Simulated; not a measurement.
Theory: DFT PBE, scalar-relativistic, plane waves, PAW. All cells share a 420 eV cutoff and Γ-centred k meshes spaced at most about 0.3 Å⁻¹ (about 0.25 or finer for metals, 2π included). Spin is collinear.

Each guess is relaxed in cell and atoms at zero pressure, on a coarse mesh first where it starts far from rest and then on a converged one. The steps can't lower the symmetry of the start, but it can rise. Energies are static (0 K, no zero-point motion).

Two unrelaxed guesses for ScSbTe3:

A.

Space group Pm-3m (No. 221). a = 5.586 Å, b = 5.586 Å, c = 5.586 Å, α = 90.00°, β = 90.00°, γ = 90.00°
```csv
atom,site,symmetry,x,y,z
Sc,1a,m-3m,0.0000,0.0000,0.0000
Sb,1b,m-3m,0.5000,0.5000,0.5000
Te,3c,4/mm.m,0.0000,0.5000,0.5000
```

B.

Space group P4/mmm (No. 123). a = 4.926 Å, b = 4.926 Å, c = 5.124 Å, α = 90.00°, β = 90.00°, γ = 90.00°
```
atom  site  symmetry       x       y       z
  Sc    1d     4/mmm  0.5000  0.5000  0.5000
  Sb    1a     4/mmm  0.0000  0.0000  0.0000
  Te    1b     4/mmm  0.0000  0.0000  0.5000
  Te    2f      mmm. 0.5000  0.0000  0.0000
```

Question: Which guess leads to the lower structure, and by how much?

Answer: Both fall into one structure. A: Pm-3m at 34.9 Å³/atom → Pm-3m (cubic perovskite type) at 36.4 Å³/atom; B: P4/mmm at 24.9 Å³/atom → Pm-3m (cubic perovskite type) at 36.4 Å³/atom. Conventional cell: a = 5.669 Å. Sc is surrounded by 12 Te at 4.01 Å; around Sb lie 6 Te at 2.83 Å; Te has 2 Sb at 2.83 Å, 4 Sc at 4.01 Å and 8 Te at 4.01 Å.

```
Sc Sb Te
1.0
     5.66944    0.00000    0.00000
     0.00000    5.66944    0.00000
     0.00000    0.00000    5.66944
Sc Sb Te
1 1 3
Direct
  0.50000 0.50000 0.50000
  0.00000 0.00000 0.00000
  0.00000 0.00000 0.50000
  0.50000 0.00000 0.00000
  0.00000 0.50000 0.00000
```

Ends held by symmetry can be saddle points. This end isn't the lowest form computed: that has space group R3m (No. 160) and lies 0.84 eV/atom below it. Even the lowest of the cells shown lies +0.34 eV/atom against the elements. These runs have no spin–orbit coupling, which can matter for Sb and Te. Another magnetic order may lie lower. Some types were kept out of the candidates beforehand, so the set may lack a known form.
